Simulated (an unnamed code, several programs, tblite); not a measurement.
Energy against volume for Lu3AlAs4, ordered on the rocksalt lattice (Pm-3m) with 8 atoms a cell, at fixed shape and fractional coordinates, computed by several methods (PBE and r2SCAN, where shown, with plane waves in the unnamed code); the cell shown is that of r2SCAN. It is cubic, Pm-3m (No. 221); a = 5.621 Å in the conventional setting, 22.20 Å³ an atom. Al is surrounded by 6 As at 2.81 Å; As is surrounded by 6 Lu at 2.81 Å; Lu is surrounded by 6 As at 2.81 Å; As is surrounded by 2 Al at 2.81 Å and 4 Lu at 2.81 Å. The calculation is spin-unpolarised, and the structure need not be a phase that has been made. Energies count from each curve's lowest point; fits are third-order Birch-Murnaghan.

```cif
data_structure
_symmetry_space_group_name_H-M 'Pm-3m'
_symmetry_Int_Tables_number 221
_cell_length_a 5.6208
_cell_length_b 5.6208
_cell_length_c 5.6208
_cell_angle_alpha 90.000
_cell_angle_beta 90.000
_cell_angle_gamma 90.000
_cell_volume 177.58
loop_
_atom_site_label
_atom_site_type_symbol
_atom_site_symmetry_multiplicity
_atom_site_Wyckoff_symbol
_atom_site_fract_x
_atom_site_fract_y
_atom_site_fract_z
_atom_site_occupancy
Al1 Al 1 a 0.00000 0.00000 0.00000 1
As1 As 1 b 0.50000 0.50000 0.50000 1
Lu1 Lu 3 c 0.50000 0.50000 0.00000 1
As2 As 3 d 0.00000 0.00000 0.50000 1
```

GFN1-xTB (tblite), on the shape of the cell shown, as a cluster of 64 atoms at the zone centre:
```tsv
V (Å³/atom)	E (meV/atom)
19.534	0.00
20.866	136.08
22.198	283.12
23.530	435.27
24.862	591.47
```
The lowest point is an end point, so the minimum isn't bracketed.

Question: PBE, on the shape of its own relaxed cell, gives
```tsv
V (Å³/atom)	E (meV/atom)
21.133	19.64
21.807	4.80
22.482	0.00
23.156	4.42
23.831	16.61
```
What equilibrium volume and bulk modulus follow?

Answer: V₀ = 22.48 Å³ an atom and B₀ = 71 GPa.

light PBE (260 eV, its own mesh), on the shape of the cell shown:
```
V (Å³/atom)  E (meV/atom)
     20.422         41.05
     21.310          5.25
     22.198          0.00
     23.086         17.48
     23.974         30.52
     24.862         20.90
```
The points scatter about a smooth fit, as a low cutoff and a light mesh can make them, so no fit is quoted.

Question: r2SCAN, on the shape of its own relaxed cell, gives
```csv
V (Å³/atom),E (meV/atom)
20.866,21.56
21.532,5.19
22.198,0.00
22.864,4.94
23.530,18.90
```
What equilibrium volume and bulk modulus follow?

Answer: V₀ = 22.19 Å³ an atom and B₀ = 81 GPa.

Wall-clock times, where recorded: PBE single point in the unnamed code (11 runs, 8 atoms), 1.2 to 7.1 s each on 2 threads; r2SCAN single point in the unnamed code (5 runs, 8 atoms), 15 to 16 s each on 2 threads. They ran on Arm Neoverse V1. The times give a sense of scale, and aren't a controlled comparison. The hosts were shared, and the unnamed code was a development build.
